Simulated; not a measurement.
# InAs (wurtzite) under strain

InAs built on the wurtzite prototype, relaxed with r2SCAN in a plane-wave code. Space group P6_3mc (No. 186), hexagonal; conventional cell a = 4.312 Å, c = 7.079 Å, 28.50 Å³ an atom. In is surrounded by 4 As at 2.64–2.65 Å; As is surrounded by 4 In at 2.64–2.65 Å.

The axes x, y and z are those of this cell:
```
In As
1.0
     4.31206    0.00000    0.00000
    -2.15603    3.73435    0.00000
     0.00000    0.00000    7.07917
In As
2 2
Direct
  0.33333 0.66667 0.00023
  0.66667 0.33333 0.50023
  0.33333 0.66667 0.37477
  0.66667 0.33333 0.87477
```

Unstrained: The HSE06 gap is direct at Γ: 0.398 eV. Meshes: HSE06 6×6×4. Strains are changes of length per length. After each strain the atoms were relaxed again with r2SCAN within the symmetry that the strain leaves, so tilts or polar shifts that break it weren't tested; points keep the names that they have in the unstrained zone. (Calculated; spin-unpolarised; the phase may be known or hypothetical.)

Changes of the least gap in eV (an overlap counts as a negative gap):
```json
{"strain": "isotropic -0.5 % on every length", "volume change (%)": "-1.5", "space group": "P6_3mc", "HSE06": "+0.091"}
{"strain": "epitaxial -2.5 % in the xy plane, free normal strain +1.37 %", "volume change (%)": "-3.6", "space group": "P6_3mc", "HSE06": "+0.052"}
```

Isotropic -0.5 % on every length. HSE06: the gap goes from 0.398 to 0.489 eV (+0.091 eV). For HSE06, dE_g/d ln V = -6.0 eV over this step.

Epitaxial -2.5 % in the xy plane, free normal strain +1.37 %. HSE06: the gap goes from 0.398 to 0.450 eV (+0.052 eV); with HSE06 the top three valence levels at Γ, grouped 2+1 from the top over 117 meV, become 2+1 over 417 meV.

Spin-orbit coupling is left out, which matters wherever the heavy atoms make up the band edges.

The meshes of the hybrids are coarse, so their gaps aren't converged to the digits shown.

The splittings at Γ are without spin-orbit coupling, which regroups them where it is of like size or larger.

Run times: 3 timed runs behind this (HSE06 single point; inputs of 4 atoms) took 7.8 to 8.1 min of wall time each, on 2 threads of Arm Neoverse N1. Launch command: `dft run input.yaml --threads 2 --pin off --max-ram 2211MiB --backend cpu --events-out ev --progress --plain --runs-dir out`. The hosts were shared, so the times are rough. The program was a development build.
